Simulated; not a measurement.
Method: DFT PBE, scalar-relativistic, plane waves, PAW. All cells share a 420 eV cutoff and Γ-centred k meshes spaced about 0.3 Å⁻¹ or finer (0.25 for metals, 2π included). No spin polarisation.

Temperature and zero-point effects are left out.

Compare these two cells of Sn₄Ge₃, each relaxed at this level.

A.

Space group R-3m:H (No. 166). a = 4.139 Å, b = 4.139 Å, c = 35.660 Å, α = 90.00°, β = 90.00°, γ = 120.00°
| atom | site | symmetry | x | y | z |
| --- | --- | --- | --- | --- | --- |
| Sn | 6c | 3m | 0.3333 | 0.6667 | 0.8036 |
| Sn | 6c | 3m | 0.0000 | 0.0000 | 0.7126 |
| Ge | 6c | 3m | 0.6667 | 0.3333 | 0.7606 |
| Ge | 3a | -3m | 0.0000 | 0.0000 | 0.0000 |

B.

Space group I-43d (No. 220). a = 8.824 Å, b = 8.824 Å, c = 8.824 Å, α = 90.00°, β = 90.00°, γ = 90.00°
| atom | site | symmetry | x | y | z |
| --- | --- | --- | --- | --- | --- |
| Sn | 16c | .3. | 0.1751 | 0.6751 | 0.8249 |
| Ge | 12a | -4.. | 0.7500 | 0.1250 | 0.0000 |

Question: Which form is favoured at zero pressure, and by what margin per atom?

Answer: A is lower, by 30 meV/atom. A has space group R-3m (No. 166), 25.2 Å³/atom and no gap on its mesh; B has space group I-43d (No. 220), 24.5 Å³/atom and no gap. Counting Ge atoms around Sn (those within 1.25 times the shortest such distance or 1.15 times the sum of covalent radii; a slash parts the counts of unlike sites), A has Sn 3/6 and B has Sn 6. Even the lower one lies +0.14 eV/atom against the reference forms of the elements (uncorrected), so neither is stable at this level. In A, Sn on its first site is surrounded by 3 Ge at 2.84 Å and 3 Sn at 3.19 Å; Sn on its second site is surrounded by 6 Ge at 2.90–2.94 Å; around Ge on a site of symmetry 3m lie 6 Sn at 2.84–2.94 Å; 1 more site not described. In B, Sn has 6 Ge at 2.97–3.14 Å and 3 Sn at 3.36 Å; around Ge lie 8 Sn at 2.97–3.14 Å. Both come from trial cells of a structure search.

With atoms moved at random, A came back. B had no clear such test and can be a saddle point.

Time and hardware: of two of the runs behind this (PBE cell relaxation; inputs of 7 to 14 atoms), the shorter needed 2.2 min of wall time and the longer 3.9 min, on one thread of AMD EPYC 9R45 (Zen 5). Launch command: `dft run input.yaml --threads 1 --pin off --max-ram 2560MiB --backend cpu --events-out ev --progress --plain --runs-dir out`. The hosts were shared, so the times are rough. The program was a development build.
